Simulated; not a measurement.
VMoS₄: competing structures

All numbers below come from DFT PBE, scalar-relativistic, plane waves, PAW. All cells share a 420 eV cutoff and Γ-centred k meshes spaced at most about 0.3 Å⁻¹ (about 0.25 or finer for metals, 2π included). Spin is collinear in cells that carry moments; the others ran without spin or lost their moments.

Formation energies are uncorrected and refer to the elements' standard structures at the same level.

Temperature and zero-point effects are left out. Only the structures computed here compete, so a lower one can exist. For metals, differences of a few meV/atom aren't resolved. No dispersion correction is applied, so the spacing and binding between layers, chains or molecules are poorly described (P-6m2 at 20.4 Å³/atom, P-6m2 at 21.7 Å³/atom, P-3m1), and this can change margins and order among such cells. In P-6m2 at 21.7 Å³/atom an odd number of electrons in the primitive cell allows no gap without spin; a larger cell or a magnetic state could open one. No Hubbard U is applied to the 3d shell of V. The reference form of S is held partly by dispersion forces, which this level lacks. The magnetic state reached may not be the lowest.

Invented guesses were relaxed alike, and ends that match in structure, energy and magnetic state were merged. ΔE counts from the first row. Coordination counts S atoms around Mo and V (those within 1.25 times the shortest such distance or 1.15 times the sum of covalent radii). The ends were matched against large subsets of the Crystallography Open Database and the Materials Project, so a missing match doesn't prove that a structure is unreported.

| # | reached from | type and space group | atoms | Å³/atom | coordination | ΔE (meV/atom) | gap on mesh (eV) | moments | in databases |
| --- | --- | --- | --- | --- | --- | --- | --- | --- | --- |
| 1 | V and Mo ordered on 2H molybdenite sites | P-6m2 (No. 187) | 6 | 20.4 | V 6, Mo 6 | 0 | 0.00 | parallel, 0.8 μB | no match |
| 2 | V/Mo ordered on a cell of MoS2 | P-6m2 (No. 187) | 6 | 21.7 | V 6, Mo 6 | 8 | 0.00 | none | no match |
| 3 | V and Mo ordered on cadmium iodide sites | P-3m1 (No. 164) | 6 | 19.9 | V 6, Mo 6 | 148 | 0.00 | none | no match |

The lowest: Space group P-6m2 (No. 187), hexagonal, a = 3.183 Å, c = 13.970 Å. V has 6 S at 2.36 Å; Mo is surrounded by 6 S at 2.41 Å; around S on its first site lie 3 V at 2.36 Å; around S on its second site lie 3 Mo at 2.41 Å. Its energy over the elements is −0.89 eV/atom. It lies below the elements, which doesn't yet make it stable against other compounds or structures. An observed structure of this formula, if there is one, may be missing.

```
CELL_PARAMETERS angstrom
3.18343 0.00000 0.00000
-1.59172 2.75694 0.00000
0.00000 0.00000 13.97011
ATOMIC_POSITIONS crystal
V 0.66667 0.33333 0.50000
Mo 0.33333 0.66667 0.00000
S 0.33333 0.66667 0.60645
S 0.66667 0.33333 0.11183
S 0.33333 0.66667 0.39355
S 0.66667 0.33333 0.88817
```

The second: Space group P-6m2 (No. 187), hexagonal, a = 3.177 Å, c = 14.899 Å. V has 6 S at 2.36 Å; around Mo lie 6 S at 2.41 Å; S on its first site has 3 Mo at 2.41 Å; around S on its second site lie 3 V at 2.36 Å. Counting S atoms around Mo and V, the first and the second both have V 6, Mo 6. Cells relaxed within their symmetry can be saddle points.

```
CELL_PARAMETERS angstrom
3.17697 0.00000 0.00000
-1.58848 2.75134 0.00000
0.00000 0.00000 14.89930
ATOMIC_POSITIONS crystal
V 0.00000 0.00000 0.50000
Mo 0.00000 0.00000 0.00000
S 0.33333 0.66667 0.10503
S 0.33333 0.66667 0.59934
S 0.33333 0.66667 0.40066
S 0.33333 0.66667 0.89497
```

Some types were kept out of the candidates beforehand, so the set may lack a known form.
